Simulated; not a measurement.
Level of theory: DFT PBE, scalar-relativistic, plane waves, PAW. Settings: cutoff 420 eV, Γ-centred meshes spaced at most about 0.3 Å⁻¹, and about 0.25 Å⁻¹ or finer for metals (2π included), Gaussian smearing. No spin polarisation.

All energies are static (0 K, no zero-point motion).

Two relaxed structures of Zr₂AlN₃:

A.

```cif
data_structure
_symmetry_space_group_name_H-M 'P-3m1'
_symmetry_Int_Tables_number 164
_cell_length_a 3.1354
_cell_length_b 3.1354
_cell_length_c 7.7812
_cell_angle_alpha 90.000
_cell_angle_beta 90.000
_cell_angle_gamma 120.000
_cell_volume 66.25
loop_
_atom_site_label
_atom_site_type_symbol
_atom_site_symmetry_multiplicity
_atom_site_Wyckoff_symbol
_atom_site_fract_x
_atom_site_fract_y
_atom_site_fract_z
_atom_site_occupancy
Zr1 Zr 2 d 0.33333 0.66667 0.16802 1
Al1 Al 1 b 0.00000 0.00000 0.50000 1
N1 N 2 d 0.33333 0.66667 0.64370 1
N2 N 1 a 0.00000 0.00000 0.00000 1
```

B.

```cif
data_structure
_symmetry_space_group_name_H-M 'I4/mmm'
_symmetry_Int_Tables_number 139
_cell_length_a 3.1608
_cell_length_b 3.1608
_cell_length_c 13.4140
_cell_angle_alpha 90.000
_cell_angle_beta 90.000
_cell_angle_gamma 90.000
_cell_volume 134.01
loop_
_atom_site_label
_atom_site_type_symbol
_atom_site_symmetry_multiplicity
_atom_site_Wyckoff_symbol
_atom_site_fract_x
_atom_site_fract_y
_atom_site_fract_z
_atom_site_occupancy
Zr1 Zr 4 e 0.50000 0.50000 0.33341 1
Al1 Al 2 b 0.50000 0.50000 0.00000 1
N1 N 2 a 0.00000 0.00000 0.00000 1
N2 N 4 e 0.50000 0.50000 0.15076 1
```

Question: Which is lower in energy, and by how much?

Answer: A is lower, by 29 meV/atom. A has Zr and Al ordered on rock salt sites, space group P-3m1 (No. 164), 11.0 Å³/atom and no gap on its mesh; B has Zr and Al ordered on rock salt sites, space group I4/mmm (No. 139), 11.2 Å³/atom and no gap. Counting N atoms around Al and Zr (those within 1.25 times the shortest such distance or 1.15 times the sum of covalent radii; a plus sign parts nearer from farther groups), A has Zr 6, Al 6 and B has Zr 5+1, Al 2+4. In A, around Zr lie 6 N at 2.23–2.33 Å, 9 Zr at 3.14–3.18 Å and 3 Al at 3.15 Å; Al has 6 N at 2.13 Å, 6 Al at 3.14 Å and 6 Zr at 3.15 Å; N on a site of symmetry 3m is surrounded by 3 Al at 2.13 Å and 3 Zr at 2.33 Å; 1 more site not described. In B, Zr is surrounded by 5 N at 2.23–2.25 Å, 1 N at 2.45 Å, 4 Al at 3.16 Å and 8 Zr at 3.16 Å; around Al lie 2 N at 2.02 Å, 4 N at 2.24 Å, 8 Zr at 3.16 Å and 4 Al at 3.16 Å; N on a site of symmetry 4/mmm is surrounded by 2 Zr at 2.23 Å and 4 Al at 2.24 Å; 1 more site not described. Both come from invented guesses.

For metals, differences of a few meV/atom aren't resolved. Cells relaxed within their symmetry can be saddle points.
